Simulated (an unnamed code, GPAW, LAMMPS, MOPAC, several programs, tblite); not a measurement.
**MoS2 (2H monolayer) from semi-empirical methods to plane-wave DFT**

MoS2 as a 2H monolayer, relaxed with r2SCAN in the unnamed code, was computed with several methods. The sheet's in-plane cell has a = 3.184 Å, b = 3.184 Å (γ = 120.0°), and its outermost atoms lie 3.10 Å apart along the normal. Mo has 6 S at 2.41 Å; S has 3 Mo at 2.41 Å. Spin-unpolarised throughout; all numbers are computed.

```
CELL_PARAMETERS angstrom
3.18388 0.00000 0.00000
-1.59194 2.75732 0.00000
0.00000 0.00000 30.57252
ATOMIC_POSITIONS crystal
Mo 0.33333 0.66667 0.29438
S 0.66667 0.33333 0.34516
S 0.66667 0.33333 0.24360
```
The sheet repeats along a and b alone.

Gaps and times are for a single point on this cell. Times are rough, from shared hosts (Arm Neoverse V1), and each method has its own mesh and cell size. PM6 (MOPAC): levels, charges or heat of formation failed a check of plausibility, so no values are given. PM6 (MOPAC), PM7 (MOPAC), GFN1-xTB (tblite), GFN2-xTB (tblite) treat a cluster of cells at its zone centre, which samples few k points: where these miss a band edge, the gap comes out too large for that reason alone. Gaps from k meshes are read at a limited set of points (mesh, symmetry points, PBE's band edges), so each method's own least gap may be somewhat smaller. Force fields have no electrons; where one was fitted to this phase, its volume and modulus reflect the fit. xTB and the PM methods were fitted mostly to molecules, and can miss a solid's gap by electronvolts. Minimal bases can be far off for gaps. GLLB-SC's gap includes the derivative discontinuity. d marks a direct gap, i an indirect one (no mark: not told apart), a dash a value that wasn't computed or didn't pass its checks.

```json
{"method": "MoS.rebomos (LAMMPS)", "kind": "force field", "gap (eV)": "–", "atoms computed": "3", "processor time": "–"}
{"method": "GFN1-xTB (tblite)", "kind": "tight binding", "gap (eV)": "1.61", "atoms computed": "27", "processor time": "–"}
{"method": "GFN2-xTB (tblite)", "kind": "tight binding", "gap (eV)": "1.82", "atoms computed": "27", "processor time": "–"}
{"method": "light PBE (260 eV and a coarse mesh)", "kind": "light plane-wave", "gap (eV)": "1.59 i", "atoms computed": "3", "processor time": "3.2 s"}
{"method": "PM7 (MOPAC)", "kind": "semi-empirical", "gap (eV)": "4.18", "atoms computed": "27", "processor time": "–"}
{"method": "PBE", "kind": "semilocal", "gap (eV)": "1.59 i", "atoms computed": "3", "processor time": "12 s"}
{"method": "PBE/single zeta (GPAW)", "kind": "small basis", "gap (eV)": "1.13 i", "atoms computed": "3", "processor time": "–"}
{"method": "PM6 (MOPAC)", "kind": "semi-empirical", "gap (eV)": "–", "atoms computed": "27", "processor time": "–"}
{"method": "r2SCAN", "kind": "semilocal", "gap (eV)": "1.67 i", "atoms computed": "3", "processor time": "33 s"}
{"method": "GLLB-SC (GPAW)", "kind": "model potential", "gap (eV)": "2.21", "atoms computed": "3", "processor time": "–"}
```

Against r2SCAN (1.67 eV) and with closed or daggered gaps left aside, the nearest gap at the points sampled is that of GFN1-xTB (tblite) (-0.06 eV) and the farthest that of PM7 (MOPAC) (+2.51 eV). r2SCAN is only a yardstick of convenience: semilocal gaps usually lie below measured ones, which GLLB-SC and hybrids aim to mend.

The runs are scalar-relativistic, without spin-orbit coupling.
